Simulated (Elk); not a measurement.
# CuO (P-6m2) in Elk: further runs, part 2 of 3

Elk 11.2.3 (patched build).

## 3. Band structure, WC

The input, elk.in:

```
tasks
  0
  21

xctype
  26

rgkmax
  10.0

gmaxvr
  20.0

lmaxapw
  10

lmaxo
  8

nrmtscf
  1.5

nxlo
  2

lorbcnd
  .true.

nempty
  8

epspot
  1e-06

epsengy
  1e-05

maxscl
  120

stype
  3

swidth
  0.001837466

tforce
  .true.

plot1d
  8 80
  0.0 0.0 0.0
  0.5 0.0 0.0
  0.3333333333 0.3333333333 0.0
  0.0 0.0 0.0
  0.0 0.0 0.5
  0.5 0.0 0.5
  0.3333333333 0.3333333333 0.5
  0.0 0.0 0.5

sppath
  './'

avec
  5.35987765830 0.00000000000 0.00000000000
  -2.67993881970 4.64179021581 0.00000000000
  0.00000000000 0.00000000000 5.23097503628

atoms
  2
  'Cu.in'
  1
  0.0000000000 0.0000000000 0.0000000000   0.000 0.000 0.000
  'O.in'
  1
  0.6666666667 0.3333333333 0.5000000000   0.000 0.000 0.000

ngridk
  9 9 8
```

The input, Cu.in:

```
 'Cu'                                       : spsymb
 'copper'                                   : spname
  -29.0000                                  : spzn
   115837.2717                              : spmass
  0.371391E-06    2.1600    42.9740    500    : rminsp, rmt, rmaxsp, nrmt
  10                                        : nstsp
   1   0   1   2.00000  T                   : nsp, lsp, ksp, occsp, spcore
   2   0   1   2.00000  T
   2   1   1   2.00000  T
   2   1   2   4.00000  T
   3   0   1   2.00000  T
   3   1   1   2.00000  F
   3   1   2   4.00000  F
   3   2   2   4.00000  F
   3   2   3   6.00000  F
   4   0   1   1.00000  F
   1                                        : apword
    0.1500   0  F                           : apwe0, apwdm, apwve
   0                                        : nlx
   5                                        : nlorb
   0   2                                    : lorbl, lorbord
    0.1500   0  F                           : lorbe0, lorbdm, lorbve
    0.1500   1  F
   1   2                                    : lorbl, lorbord
    0.1500   0  F                           : lorbe0, lorbdm, lorbve
    0.1500   1  F
   2   2                                    : lorbl, lorbord
    0.1500   0  F                           : lorbe0, lorbdm, lorbve
    0.1500   1  F
   1   2                                    : lorbl, lorbord
    0.1500   0  F                           : lorbe0, lorbdm, lorbve
   -2.6152   0  T
   2   2                                    : lorbl, lorbord
    0.1500   0  F                           : lorbe0, lorbdm, lorbve
   -0.1918   0  T
```

The input, O.in:

```
 'O'                                        : spsymb
 'oxygen'                                   : spname
  -8.00000                                  : spzn
   29165.12205                              : spmass
  0.707107E-06    1.6200    30.4661    300    : rminsp, rmt, rmaxsp, nrmt
   4                                        : nstsp
   1   0   1   2.00000  T                   : nsp, lsp, ksp, occsp, spcore
   2   0   1   2.00000  F
   2   1   1   2.00000  F
   2   1   2   2.00000  F
   1                                        : apword
    0.1500   0  F                           : apwe0, apwdm, apwve
   0                                        : nlx
   3                                        : nlorb
   0   2                                    : lorbl, lorbord
    0.1500   0  F                           : lorbe0, lorbdm, lorbve
    0.1500   1  F
   1   2                                    : lorbl, lorbord
    0.1500   0  F                           : lorbe0, lorbdm, lorbve
    0.1500   1  F
   0   2                                    : lorbl, lorbord
    0.1500   0  F                           : lorbe0, lorbdm, lorbve
   -0.8727   0  T
```

Potentials or basis: APW+lo converged.

Run with:

```console
$ OMP_NUM_THREADS=2 elk
```

INFO.OUT:

```text
┌─────────────────────────┐
│ Elk code version 11.2.3 │
└─────────────────────────┘

All units are atomic (Hartree, Bohr, etc.)

┌─────────────────────────────────────────────────┐
│ Ground-state run starting from atomic densities │
└─────────────────────────────────────────────────┘

Lattice vectors :
   5.359877658       0.000000000       0.000000000
  -2.679938820       4.641790216       0.000000000
   0.000000000       0.000000000       5.230975036

Reciprocal lattice vectors :
   1.172262822      0.6768062529      -0.000000000
   0.000000000       1.353612510       0.000000000
   0.000000000      -0.000000000       1.201149932

Unit cell volume      :    130.1436651
Brillouin zone volume :    1.905972245

Muffin-tin inner radius fraction :   0.1000000000E-01

Nuclei treated as point charges

Species : 1 (Cu)
 parameters loaded from : Cu.in
 name : copper
 nuclear charge    :   -29.00000000
 electronic charge :    29.00000000
 atomic mass :    115837.2717
 muffin-tin radius :    2.160000000
 number of radial points in muffin-tin :    749
 inner part over the whole radius :   0.9902155737E-02
 number on inner part of muffin-tin    :    533
 approximate nuclear radius :   0.7406004541E-04
 number of mesh points to nuclear radius :    268
 atomic positions (lattice), magnetic fields (Cartesian) :
  1 :   0.00000000  0.00000000  0.00000000    0.00000000  0.00000000  0.00000000

Species : 2 (O)
 parameters loaded from : O.in
 name : oxygen
 nuclear charge    :   -8.000000000
 electronic charge :    8.000000000
 atomic mass :    29165.12205
 muffin-tin radius :    1.620000000
 number of radial points in muffin-tin :    449
 inner part over the whole radius :   0.9697086216E-02
 number on inner part of muffin-tin    :    311
 approximate nuclear radius :   0.5115538663E-04
 number of mesh points to nuclear radius :    141
 atomic positions (lattice), magnetic fields (Cartesian) :
[... 132 lines left out ...]
 total energy                :     -1729.8897229545
[... 9 lines left out ...]
Charges :
 core                        :    14.00000000
 valence                     :    23.00000000
 interstitial                :    2.391451261
 muffin-tins (core leakage)
  species : 1 (Cu)
   atom 1                    :    26.86857001     (  0.6626048136E-03)
  species : 2 (O)
   atom 1                    :    7.739978725     ( -0.8463754790E-06)
 total in muffin-tins        :    34.60854874
 total calculated charge     :    36.99901285
 total charge                :    37.00000000
 error                       :   0.9871472619E-03

RMS change in Kohn-Sham potential (target) :    1.412954344     (  0.1000000000E-05)
Absolute change in total energy (target)   :   0.2402357454     (  0.1000000000E-04)

[... 15 loops left out; their totals and residuals stand in TOTENERGY.OUT and RMSDVS.OUT ...]

┌──────────────────┐
│ Loop number : 18 │
└──────────────────┘

Energies :
 Fermi                       :     0.23305493859933
 sum of occupied eigenvalues :     -984.37567346187
 electron kinetic            :      1757.7356858058
 core electron kinetic       :      1556.1266744818
 Coulomb                     :     -3411.8690326395
 Coulomb potential           :     -2643.5060119385
 nuclear-nuclear             :     -287.77558572862
 electron-nuclear            :     -3612.8344966127
 Madelung                    :     -2090.1160266703
 xc potential                :     -98.605347329116
 exchange                    :     -73.882747392810
 correlation                 :     -1.6733345701321
 electron entropic           :    -0.63583388423586E-03
 total energy                :     -1729.6900646306
[... 9 lines left out ...]
Charges :
 core                        :    14.00000000
 valence                     :    23.00000000
 interstitial                :    2.329049875
 muffin-tins (core leakage)
  species : 1 (Cu)
   atom 1                    :    27.57780131     (  0.6025131899E-03)
  species : 2 (O)
   atom 1                    :    7.093148820     ( -0.8445673667E-06)
 total in muffin-tins        :    34.67095013
 total calculated charge     :    36.99910484
 total charge                :    37.00000000
 error                       :   0.8951615604E-03

RMS change in Kohn-Sham potential (target) :   0.4410525688E-06 (  0.1000000000E-05)
Absolute change in total energy (target)   :   0.4321361985E-05 (  0.1000000000E-04)

Convergence targets achieved

┌──────────────────┐
│ Loop number : 19 │
└──────────────────┘

Energies :
 Fermi                       :     0.23305498228764
 sum of occupied eigenvalues :     -984.37567109528
 electron kinetic            :      1757.7356854626
 core electron kinetic       :      1556.1266755338
 Coulomb                     :     -3411.8690295993
 Coulomb potential           :     -2643.5060134550
 nuclear-nuclear             :     -287.77558572862
 electron-nuclear            :     -3612.8344889999
 Madelung                    :     -2090.1160228718
 xc potential                :     -98.605343102865
 exchange                    :     -73.882747198087
 correlation                 :     -1.6733345669141
 electron entropic           :    -0.63583399704056E-03
 total energy                :     -1729.6900617357
[... 9 lines left out ...]
Charges :
 core                        :    14.00000000
 valence                     :    23.00000000
 interstitial                :    2.329049867
 muffin-tins (core leakage)
  species : 1 (Cu)
   atom 1                    :    27.57780117     (  0.6025132115E-03)
  species : 2 (O)
   atom 1                    :    7.093148959     ( -0.8445672637E-06)
 total in muffin-tins        :    34.67095013
 total calculated charge     :    36.99910484
 total charge                :    37.00000000
 error                       :   0.8951615904E-03

┌──────────────────────────────┐
│ Self-consistent loop stopped │
└──────────────────────────────┘

Warning : core states of species 1 leak from the muffin-tin :   0.6025132115E-03

Wrote STATE.OUT

Warning : forces can be off the total's slope at a low rgkmax or by a GGA

Forces :
 species :    1 (Cu)
  atom :    1
   Hellmann-Feynman          :     0.00000000    0.00000000    0.00000000
   IBS                       :    -0.00000000   -0.00000000    0.00000000
   total force               :    -0.00000000    0.00000000    0.00000000
   total magnitude           :     0.00000000
 species :    2 (O)
  atom :    1
   Hellmann-Feynman          :     0.00000000   -0.00000000    0.00000000
   IBS                       :     0.00000000    0.00000000    0.00000000
   total force               :     0.00000000   -0.00000000    0.00000000
   total magnitude           :     0.00000000
```

Hardware: 2 threads of Intel Xeon Platinum 8488C (Sapphire Rapids), shared host.

Results:

| Quantity | Value |
| --- | --- |
| Free energy | -47067.2644 eV |
| Band gap along the path | none (metal or under the smearing width) |
| Density of states at the Fermi level | 1.95 states/eV per cell |

Levels at the corners of the path, in eV from the Fermi level:
```
point  band 8  band 9  band 10  band 11  band 12  band 13  band 14  band 15
    Γ   -2.63   -1.73    -1.73    -0.13    -0.13     1.00    15.04    16.52
    M   -2.88   -1.85    -1.26    -1.19     0.29     5.85     8.71    15.22
    K   -2.08   -1.90    -1.64    -1.62     0.56     8.74     9.43    10.20
    Γ   -2.63   -1.73    -1.73    -0.13    -0.13     1.00    15.04    16.52
    A   -2.20   -2.20    -1.49    -0.18    -0.18     7.06     7.49    20.87
    L   -1.89   -1.39    -1.34    -1.16     0.56     4.99    11.31    11.33
    H   -2.12   -1.61    -1.46    -0.46     0.51     6.05     7.30    12.51
    A   -2.20   -2.20    -1.49    -0.18    -0.18     7.06     7.49    20.87
```

Caveat: with lmaxo under 10 this program's forces and energies of distorted or low-symmetry cells aren't converged; an odd number of electrons without spin polarisation forces a metal; a magnetic or distorted state may lie lower; the run has no spin polarisation; semilocal functionals often make such compounds metallic where correlation or magnetic order opens a gap, which also shifts bond lengths; some core charge leaks from the spheres.

[end of part 2 of 3]
